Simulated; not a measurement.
## BPO4, a known structure type with other elements, at an estimated volume

```
P B O
1.0
     0.08008    4.23820   -0.01805
     4.24518    0.08008   -0.02315
     2.18037    2.17297   -3.29982
P B O
1 1 4
Cartesian
  2.1909 2.1477 -3.2428
  2.2526 4.3433 -1.6720
  2.8517 3.2853 -2.4669
  1.1501 3.5704 -0.8964
  1.6601 5.2239 -2.4201
  3.1506 0.7116 -0.8751
```

Level: r2SCAN, no spin polarisation; 500 eV; 5×5×6 (shifted by 0, 0.5, 0.5 steps) mesh; fermi-dirac occupations (width 0.1 eV); the program, fixed geometry.

(1) Where is the largest force?

(2) Metal or insulator? Give the gap.

(3) What does the stress say?

(4) What is the character of the valence top and the conduction bottom?

Origin: a known structure type with other elements, at an estimated volume, so it need not be a known compound. Caveats: an odd or shifted mesh can miss the band edges, so this level's true gap may be smaller; atoms or cell far from equilibrium.

## Answers

(1) The largest is on O5: 7.31 eV/Å, components (-2.74, 5.42, -4.06). It makes 174° with the line to a nearest neighbour, B2 at 1.30 Å, pointing away from it.

(2) The gap on the k mesh is 8.03 eV; the mesh may miss the band edges, so the true gap of this level can be smaller.

(3) The pressure is 8.3 GPa (compression positive), so with the atoms held at these fractions the cell would first expand; the forces are large, so a full relaxation may end otherwise. The principal stresses -3.3, 6.3, 21.9 GPa differ, so its shape would change too.

(4) Within 0.7 eV of the edges, the states project mainly on O p (97 %) below the gap and on P s (29 %), O s (18 %) and O p (13 %) above it.

Time and hardware: the run behind this (6 atoms in its input) needed 14 s of wall time on one thread (processor not recorded). The program was a development build.
